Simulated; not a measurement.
# HfF: from a trial structure to a relaxed crystal

Computed with an electronic-structure code, DFT PBE, scalar-relativistic, plane waves, PAW. Cutoff 420 eV, Γ-centred k mesh, Gaussian smearing, no spin polarisation in the final step.

The start puts HfF on the sites of a reported CoO cell (I4/mmm, No. 139), with Hf in place of Co, F in place of O, at a guessed volume.

```xyz
2
Lattice="-1.8069 1.8069 2.5250 1.8069 -1.8069 2.5250 1.8069 1.8069 -2.5250" Properties=species:S:1:pos:R:3 pbc="T T T"
Hf    0.0000    0.0000    0.0000
F     0.0000    0.0000    2.5250
```

Cell and atoms relax at zero pressure; the relaxation can't lower the symmetry of the start. After a coarse first stage the cell is made exact in the group found at 0.06 Å.

Energies over the elements count from the elements' standard structures at the same level (F₂ as a molecule), with no empirical corrections.

(1) Describe the relaxed structure.

(2) What are its volume, energy, density and gap?

Results:

(1) It keeps I4/mmm (No. 139). Conventional cell: a = 3.610 Å, c = 4.629 Å. Around Hf lie 2 F at 2.31 Å and 4 F at 2.55 Å; F is coordinated by 2 Hf at 2.31 Å and 4 Hf at 2.55 Å.

```xyz
2
Lattice="-1.8049 1.8049 2.3147 1.8049 -1.8049 2.3147 1.8049 1.8049 -2.3147" Properties=species:S:1:pos:R:3 pbc="T T T"
Hf    0.0000    0.0000    0.0000
F     0.0000    0.0000    2.3147
```

(2) The volume per atom is 15.08 Å³ and the density is 10.87 g/cm³. The energy over the elements is -1.01 eV/atom. The gap on the 22×22×22 mesh is 0 eV (a metal).

The final run used a 22×22×22 mesh on its 2-atom cell and 0.10 eV smearing. For metals, differences of a few meV/atom aren't resolved. Spin–orbit coupling is left out. A structure relaxed within its symmetry needn't be a true minimum.

Cost: 3 runs of about 2.7 core-minutes in all, on Intel Xeon 6975P-C (Granite Rapids) (shared hosts).